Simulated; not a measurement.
Theory: DFT PBE, scalar-relativistic, plane waves, PAW. Cutoff 420 eV, Γ-centred meshes of about 0.25 Å⁻¹ or finer for metals and 0.3 Å⁻¹ for insulators (2π included), Gaussian smearing. No spin polarisation.

All energies are static (0 K, no zero-point motion).

Two relaxed structures of Sn₄P:

A.

```xyz
5
Lattice="-3.4770 3.4770 2.7566 3.4770 -3.4770 2.7566 3.4770 3.4770 -2.7566" Properties=species:S:1:pos:R:3 pbc="T T T"
Sn    1.1602    4.6372    1.3783
Sn   -1.1602    2.3168    1.3783
Sn    2.3168    1.1602    1.3783
Sn    4.6372   -1.1602    1.3783
P     0.0000    0.0000    0.0000
```

B.

```xyz
10
Lattice="4.2031 0.0000 0.0000 -2.1015 3.6400 0.0000 0.0000 0.0000 18.2751" Properties=species:S:1:pos:R:3 pbc="T T T"
Sn    0.0000    2.4266    2.3309
Sn    2.1015    1.2133   15.9442
Sn    0.0000    2.4266   13.8015
Sn    0.0000    0.0000   11.9948
Sn    0.0000    2.4266    8.1235
Sn    2.1015    1.2133   10.1517
Sn    2.1015    1.2133    4.4736
Sn    0.0000    0.0000    6.2803
P     0.0000    0.0000    1.0904
P     0.0000    0.0000   17.1847
```

Question: Which is lower in energy, and by how much?

Answer: B is lower, by 74 meV/atom. A has space group I422 (No. 97), 26.7 Å³/atom and no gap on its mesh; B has space group P-3m1 (No. 164), 28.0 Å³/atom and no gap. Counting Sn atoms around P (those within 1.25 times the shortest such distance or 1.15 times the sum of covalent radii; the shortest distance is added where it is long for a bond), A has P 8 from 2.9 Å and B has P 3. B holds P–P pairs (shortest 2.18 Å); in A the shortest P–P distance is 5.51 Å. The lower one is the more open, so pressure narrows the difference. Even the lower one lies +0.06 eV/atom against the reference forms of the elements (uncorrected), so neither is stable at this level. Both come from trial cells of a structure search, whose lowest cell (P-3m1, 26.9 Å³/atom) lies 12 meV/atom below the lower of the two.

Cells relaxed within their symmetry can be saddle points. Some structure types and database cells were kept out of the candidates from the start, so a known form may be missing.

Timing: 3 of the runs behind this (PBE cell relaxation; inputs of 5 to 10 atoms) took 81 s to 5.1 min of wall time each, on one thread of Intel Xeon at 2.7 GHz. Launch command: `dft run input.yaml --threads 1 --pin off --max-ram 2560MiB --backend cpu --events-out ev --progress --plain --runs-dir out`. The hosts were shared, so the times are rough. The program was a development build.
